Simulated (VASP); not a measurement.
Set up this calculation in VASP 6.6.1, as the native input.

* Task: relaxation of cell and atoms
* Functional: PBE
* Potentials or basis: VASP PAW PBE potentials, release 64 (Ta_pv, N)
* Cutoff: 600 eV
* k mesh: 5 × 5 × 5
* Occupations: methfessel-paxton, width 0.2 eV
* Spin: no spin polarisation
* Further INCAR settings: ALGO = Normal; EDIFF = 1e-07; IBRION = 2; EDIFFG = -0.005; NSW = 40; ISIF = 3

The structure of Ta16N15 (a cell with a defect) lies in POSCAR:

```
Ta16N15
1.0
   -4.4000000000      4.4000000000      4.4000000000
    4.4000000000     -4.4000000000      4.4000000000
    4.4000000000      4.4000000000     -4.4000000000
Ta N
16 15
Direct
    0.0000000000      0.2500000000      0.7500000000
    0.0000000000      0.5000000000      0.5000000000
    0.0000000000      0.7500000000      0.2500000000
    0.2500000000      0.0000000000      0.7500000000
    0.0000000000      0.0000000000      0.0000000000
    0.2500000000      0.2500000000      0.5000000000
    0.2500000000      0.5000000000      0.2500000000
    0.5000000000      0.7500000000      0.7500000000
    0.2500000000      0.7500000000      0.0000000000
    0.5000000000      0.0000000000      0.5000000000
    0.5000000000      0.2500000000      0.2500000000
    0.7500000000      0.5000000000      0.7500000000
    0.5000000000      0.5000000000      0.0000000000
    0.7500000000      0.7500000000      0.5000000000
    0.7500000000      0.0000000000      0.2500000000
    0.7500000000      0.2500000000      0.0000000000
    0.5000000000      0.0000000000      0.0000000000
    0.5000000000      0.2500000000      0.7500000000
    0.7500000000      0.5000000000      0.2500000000
    0.5000000000      0.5000000000      0.5000000000
    0.7500000000      0.7500000000      0.0000000000
    0.7500000000      0.0000000000      0.7500000000
    0.0000000000      0.2500000000      0.2500000000
    0.7500000000      0.2500000000      0.5000000000
    0.0000000000      0.5000000000      0.0000000000
    0.0000000000      0.7500000000      0.7500000000
    0.2500000000      0.0000000000      0.2500000000
    0.0000000000      0.0000000000      0.5000000000
    0.2500000000      0.2500000000      0.0000000000
    0.2500000000      0.5000000000      0.7500000000
    0.2500000000      0.7500000000      0.5000000000
```

The cell was built by a generator and needn't be a form met in nature.

The input as run:

INCAR

```
PREC = Accurate
ENCUT = 600
EDIFF = 1E-7
ISMEAR = 1
SIGMA = 0.2
LREAL = False
LASPH = True
NELM = 100
ALGO = Normal
ISIF = 3
LWAVE = False
LCHARG = False
GGA = PE
IBRION = 2
NSW = 40
EDIFFG = -0.005
KPAR = 8
```

KPOINTS

```
regular mesh
0
Gamma
  5 5 5
```

Potentials or basis: VASP PAW PBE potentials, release 64 (Ta_pv, N).

Launch:

```bash
$ cat potpaw_PBE.64/Ta_pv/POTCAR potpaw_PBE.64/N/POTCAR > POTCAR
$ mpirun -np 8 vasp_std > vasp.out
```

It gave:

```yaml
Relaxed_volume: 11.07 Å³/atom
Relaxed_cell: a = 7.640 Å, b = 7.640 Å, c = 7.640 Å, α = 109.47°, β = 109.47°, γ = 109.47°
Space_group_after_relaxing_to_0.05_Å: Im-3m (No. 229)
Energy_gained_by_relaxing: 21.7 meV/atom
Ionic_steps: 16
Pressure_after_relaxing: 0.0 GPa
Band_gap_on_the_k_mesh: none (metal or under the smearing width)
```

Run time: 52 min on 8 MPI ranks on Intel(R) Xeon(R) Platinum 8488C (Sapphire Rapids), on a shared host, peak memory 0.91 GiB a rank.
